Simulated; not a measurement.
Consider a crystal of La2F3 in space group P4/mmm (No. 123), with La on 2g; F on 2e and 1a.

Computed with DFT PBE, scalar-relativistic, plane waves, PAW. Cutoff 420 eV, Γ-centred mesh, Gaussian smearing, no spin polarisation.

Energies over the elements count from the elements' standard structures at the same level (F₂ as a molecule), with no fitted energy shifts.

Question: Which cell and coordinates does it relax to?

Answer:

Space group P4/mmm (No. 123). a = 3.736 Å, b = 3.736 Å, c = 8.171 Å, α = 90.00°, β = 90.00°, γ = 90.00°
| atom | site | symmetry | x | y | z |
| --- | --- | --- | --- | --- | --- |
| La | 2g | 4mm | 0.0000 | 0.0000 | 0.7194 |
| F | 2e | mmm. | 0.5000 | 0.0000 | 0.5000 |
| F | 1a | 4/mmm | 0.0000 | 0.0000 | 0.0000 |

La is surrounded by 1 F at 2.29 Å and 4 F at 2.59 Å; around F on a site of symmetry mmm lie 4 La at 2.59 Å and 4 F at 2.64 Å; F on a site of symmetry 4/mmm has 2 La at 2.29 Å. Another local minimum with the same sites may exist.

Question: Where does its energy lie, and is it a metal?

Answer: The formation energy is −2.84 eV/atom and the gap on the 10×10×6 mesh of the 5-atom cell is 0 eV (a metal).

The last run used Gaussian smearing of 0.10 eV. An odd number of electrons in the primitive cell allows no gap without spin; a larger cell or a magnetic state could open one. The cell is a metal run without spin; a magnetic state may lie lower. A structure relaxed within its symmetry needn't be a true minimum. Another cell of La2F3 relaxed alike, in P-3m1, lies 69 meV/atom lower, so this cell isn't the stable form at this level.

Wall time of the runs with 5 atoms in the input, where recorded: PBE single point, 11 s; PBE cell relaxation (3 runs), 2.2 to 4.3 min each. They ran on one thread of Intel Xeon at 2.5 GHz (Skylake/Cascade Lake). Launch command: `dft run input.yaml --threads 1 --pin off --max-ram 2560MiB --backend cpu --events-out ev --progress --plain --runs-dir out`. The times give a sense of scale, and aren't a controlled comparison. The hosts were shared, so the times are rough. The program was a development build.
